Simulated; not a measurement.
An input:

```yaml
crystal:
  lattice:
    - [-1.3829513651, 1.3829513651, 1.3829513651]
    - [1.3829513651, -1.3829513651, 1.3829513651]
    - [1.3829513651, 1.3829513651, -1.3829513651]
  atoms:
    - { symbol: Co, position: [0.0, 0.0, 0.0] }
hamiltonian:
  xc: pbe
  pseudopotentials:
    kind: paw_fr
    paw:
      Co: "pseudopotentials/Co.paw"
basis:
  ecutwfc: 420
  fft_grid_basis: typed
kpoints:
  mp_grid: { grid: [16, 16, 16], shift: [0, 0, 0] }
magnetization:
  noncollinear: true
  spin_orbit: true
scf:
  occupations: { method: fermi_dirac, width: 0.1 }
```

Terminal output

```
Engine: dft, x86_64-unknown-linux-gnu
Pseudopotentials: kind: paw_fr
Pseudopotential: Co, paw_fr, valence charge 17, recommended cutoff 420 eV (normal) 
Functional definition: PBE
  parameter kappa = 0.804
  parameter beta = 0.06672455060314922
  exchange = pbe_x(kappa = kappa, mu = beta*pi^2/3)
  correlation = pbe_c(beta = beta)
non-collinear run that drives no moment, with spin-orbit: no starting moment large enough to seed its density (crystal.atoms[].spin), no starting occupations that ask for one, no magnetisation constraint and no magnetic field, so the semilocal B_xc is pinned to zero
Crystal: 1 atoms, lattice volume = 10.580 Å³
Basis set: ecut = 420 eV, 201 PW (Γ)
Bands: 26, of which v1, the nominal top of the filled ones, is band 17 counted from 1 (16 counted from 0)
Symmetry: 48 space group operations + 48 with time reversal
Magnetic group: BNS 229.141 (UNI 1643), of the structure as read, at distance tolerance 2.2e-5 Å
k-points: 145 of 4096
Projection manifold: j_resolved (fully-relativistic pseudo-atomic orbitals)
Non-local potential: Co, projectors of the file, l = 0: 3, l = 1: 4, l = 2: 6, l = 3: 2
PAW form: soft (Blöchl's): semilocal exchange-correlation on the pseudo side does not see the compensation charge
PAW one-centre angular grid: Co, 590 points (default); XC on 64 Gauss nodes
Initial density: superposition of atomic densities (chi_scale 0.1, normalization cell)
Initial wavefunctions: pseudopotential atomic-orbital guess
Functional: x = pbe(κ = 0.804, μ = 0.2195149727645171), c = pbe(β = 0.06672455060314922)
SCF iter   1: F=—  HF=-5126.054821 eV  |F-HF|=—  |Δ(HF+E_count)|=         —  Δρ=4.88e-2  dr2=1.25e-1  dr2_m=0.00e0 (ungated)  ethr=3.10e-3  |M|=0.00e0 ∫|m|=0.00e0 μB  |m|>n=0.0e0 m-floor=0.0e0 τ_xc=0.0e0  β_m=0.30  ⟨swp⟩=6.1  Hψ=8883  notcnv=0  defer=94
SCF iter   2: F=—  HF=-5126.026933 eV  |F-HF|=—  |Δ(HF+E_count)|=   2.79e-2  Δρ=1.04e-2  dr2=3.62e-3  dr2_m=0.00e0 (ungated)  ethr=7.36e-4  |M|=0.00e0 ∫|m|=0.00e0 μB  |m|>n=0.0e0 m-floor=0.0e0 τ_xc=0.0e0  β_m=0.30  ⟨swp⟩=2.4  Hψ=3120  notcnv=0  defer=316
SCF iter   3: F=—  HF=-5126.021190 eV  |F-HF|=—  |Δ(HF+E_count)|=   5.74e-3  Δρ=7.06e-3  dr2=1.21e-3  dr2_m=0.00e0 (ungated)  ethr=2.13e-5  |M|=0.00e0 ∫|m|=0.00e0 μB  |m|>n=0.0e0 m-floor=0.0e0 τ_xc=0.0e0  β_m=0.47  ⟨swp⟩=2.2  Hψ=2872  notcnv=0  defer=316
SCF iter   4: F=—  HF=-5126.018826 eV  |F-HF|=—  |Δ(HF+E_count)|=   2.36e-3  Δρ=3.18e-3  dr2=4.60e-4  dr2_m=0.00e0 (ungated)  ethr=7.11e-6  |M|=0.00e0 ∫|m|=0.00e0 μB  |m|>n=0.0e0 m-floor=0.0e0 τ_xc=0.0e0  β_m=0.70  ⟨swp⟩=2.0  Hψ=3069  notcnv=0  defer=316
SCF iter   5: F=—  HF=-5126.018869 eV  |F-HF|=—  |Δ(HF+E_count)|=   4.27e-5  Δρ=7.26e-4  dr2=2.38e-5  dr2_m=0.00e0 (ungated)  ethr=2.71e-6  |M|=0.00e0 ∫|m|=0.00e0 μB  |m|>n=0.0e0 m-floor=0.0e0 τ_xc=0.0e0  β_m=0.73  ⟨swp⟩=2.0  Hψ=3029  notcnv=0  defer=316
SCF iter   6: F=—  HF=-5126.018877 eV  |F-HF|=—  |Δ(HF+E_count)|=   8.19e-6  Δρ=8.04e-5  dr2=2.73e-7  dr2_m=0.00e0 (ungated)  ethr=1.40e-7  |M|=0.00e0 ∫|m|=0.00e0 μB  |m|>n=0.0e0 m-floor=0.0e0 τ_xc=0.0e0  β_m=0.83  ⟨swp⟩=2.0  Hψ=3053  notcnv=0  defer=316
SCF iter   7: F=-5126.018877 eV  HF=-5126.018877 eV  |F-HF|=3.95e-10  |Δ(HF+E_count)|=   8.49e-8  Δρ=4.72e-6  dr2=8.71e-10  dr2_m=0.00e0 (ungated)  ethr=5.88e-10  |M|=0.00e0 ∫|m|=0.00e0 μB  |m|>n=0.0e0 m-floor=0.0e0 τ_xc=0.0e0  ⟨swp⟩=3.0  Hψ=4940  notcnv=0
SCF 1 converged in 7 iterations: F = -5126.018877 eV  dr2 = 8.71e-10
SCF converged after 7 iterations
Magnetization: |M| = 0.0000 μB,  M = (+0.0000, +0.0000, +0.0000) μB
Absolute magnetization: 0.0000 μB (∫|m|)
  site 0: m = (+0.0000, +0.0000, +0.0000) μB, |m| = 0.0000 μB  (R = 0.99 Å)
Free energy (F): -5126.018877 eV
Harris-Foulkes:  -5126.018877 eV  (|F-HF|=3.95e-10)
Internal energy: -5125.906999 eV  (E = F + TS)
E sigma→0 (E₀):  -5125.962938 eV
Entropy (-TS):   -0.111879 eV (-111.879 meV/atom)
Fermi energy:    19.119902 eV
--- Per-component energies (eV) ---
  E_band       = -233.787577
  E_kinetic    = 454.751743
  E_local      = -2796.861189  (includes V_loc(G=0)·N_el)
  E_nonlocal   = 454.176583
  E_hartree    = 1174.166009
  E_xc         = -159.192019
  E_vxc        = -205.453105  (∫ρ·V_xc dr)
  E_paw        = -1515.205350  (= ΣΔE_a)
  E_vpaw       = -488.731660  (= ΣTr[D̂ρ^β])
  E_aug_tail   = 0.000113  (compensation charges beyond the density's cutoff)
  E_ewald      = -2737.742888
  E_smearing   = -0.111879  (= −TS)
  E_closure    = -0.000000  (closes the sum)
  Σ components = -5126.018877   (vs F -5126.018877, Δ=0.00e0)
```

The run behind this took 14 s on one thread (processor not recorded). The program was a development build.
